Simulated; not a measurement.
Na started on a Li site next to Na started on a Li site in rocksalt LiF, 64 atoms, charge 0

All numbers come from an electronic-structure code (PAW, plane waves, no spin–orbit coupling) at the single k point (¼, ¼, ¼) without its symmetry partners. The atoms were relaxed with PBEsol in a fixed cell; other functionals are single points on those atoms unless said otherwise. The valence top and gap of the host come from its small cell on a dense mesh, with the band extrema sought between the mesh points, lined up by the mean potential, PBEsol gap 9.05 eV, r²SCAN gap 10.20 eV.

Relaxed structure:

```
F Li Na
1.0
     8.01519    0.00000    0.00000
     0.00000    8.01519    0.00000
     0.00000    0.00000    8.01519
F Li Na
32 30 2
Direct
  0.24941 0.99703 0.99963
  0.24749 0.98594 0.49964
  0.24694 0.50292 0.99971
  0.23459 0.51532 0.49966
  0.75105 0.99880 0.99963
  0.75314 0.99668 0.49969
  0.75290 0.50047 0.99970
  0.76398 0.50239 0.49969
  0.99749 0.24888 0.99969
  0.98647 0.24700 0.49963
  0.99929 0.75060 0.99964
  0.99725 0.75272 0.49968
  0.50349 0.24648 0.99970
  0.51582 0.23410 0.49967
  0.50100 0.75236 0.99965
  0.50287 0.76348 0.49969
  0.00052 0.00004 0.24907
  0.00055 0.00010 0.75023
  0.00035 0.49949 0.24701
  0.00038 0.49940 0.75231
  0.49996 0.99982 0.24700
  0.49994 0.99984 0.75232
  0.49945 0.49900 0.23518
  0.49948 0.49898 0.76419
  0.25092 0.25037 0.23517
  0.25096 0.25044 0.76421
  0.25045 0.74962 0.24698
  0.25043 0.74958 0.75235
  0.75008 0.24994 0.24706
  0.75010 0.24997 0.75230
  0.74982 0.74932 0.24908
  0.74984 0.74927 0.75025
  0.99995 0.99934 0.99969
  0.99724 0.99678 0.49964
  0.99947 0.50018 0.99963
  0.99740 0.50374 0.49973
  0.50055 0.99893 0.99970
  0.50425 0.99692 0.49961
  0.50071 0.50029 0.99967
  0.24965 0.24916 0.99967
  0.24977 0.75043 0.99971
  0.24610 0.75250 0.49959
  0.75096 0.24924 0.99968
  0.75303 0.24556 0.49967
  0.75048 0.75001 0.99973
  0.75313 0.75263 0.49959
  0.24987 0.99617 0.24605
  0.24988 0.99604 0.75329
  0.24627 0.50365 0.24121
  0.24632 0.50370 0.75823
  0.75071 0.99926 0.24915
  0.75070 0.99918 0.75018
  0.75381 0.49993 0.24602
  0.75377 0.50000 0.75335
  0.99663 0.24946 0.24600
  0.99661 0.24938 0.75342
  0.99972 0.75012 0.24921
  0.99970 0.75019 0.75012
  0.50417 0.24576 0.24113
  0.50419 0.24567 0.75827
  0.50048 0.75333 0.24603
  0.50051 0.75339 0.75329
  0.50077 0.50026 0.49971
  0.24970 0.24917 0.49970
```

Chemical potentials μ are those of reference phases of the elements at zero temperature by the same functional (the usual solids, diamond for C, grey Sn, and the molecules H2, N2, O2, F2, Cl2, Br2 and S8).

| functional | E(defect) − E(host) − Σ nμ + q·E_VBM (eV) | monopole (eV) | alignment (eV) | formation energy at E_F = VBM (eV) | moment (μB) | wall time, shared host |
| --- | --- | --- | --- | --- | --- | --- |
| PBEsol | 2.07 | 0.00 | 0.00 | 2.07 | 0 (no spin) | 19 s on 7 threads of Neoverse-V2 (relaxation) |
| r²SCAN | 1.85 | 0.00 | 0.00 | 1.85 | 0 (no spin) | 16 s on 7 threads of Neoverse-V2 |

r²SCAN one-electron levels near the gap (the ten most localised at most), from the host's valence top:

```tsv
level (eV)	spin	filling	atoms sharing it	element of the atom with most weight
-0.20	both	2.00	27.6	spread
-0.19	both	2.00	30.9	spread
-0.18	both	2.00	21.5	spread
-0.14	both	2.00	32.3	spread
-0.13	both	2.00	25.7	spread
-0.13	both	2.00	30.4	spread
-0.12	both	2.00	29.9	spread
-0.03	both	2.00	29.1	spread
-0.03	both	2.00	29.3	spread
-0.02	both	2.00	28.4	spread
```

All elements are taken at their own reference at once; growth conditions shift these energies, within the limits that competing phases set.

One k point and a cell of this size can leave errors of several tenths of an eV in such numbers.
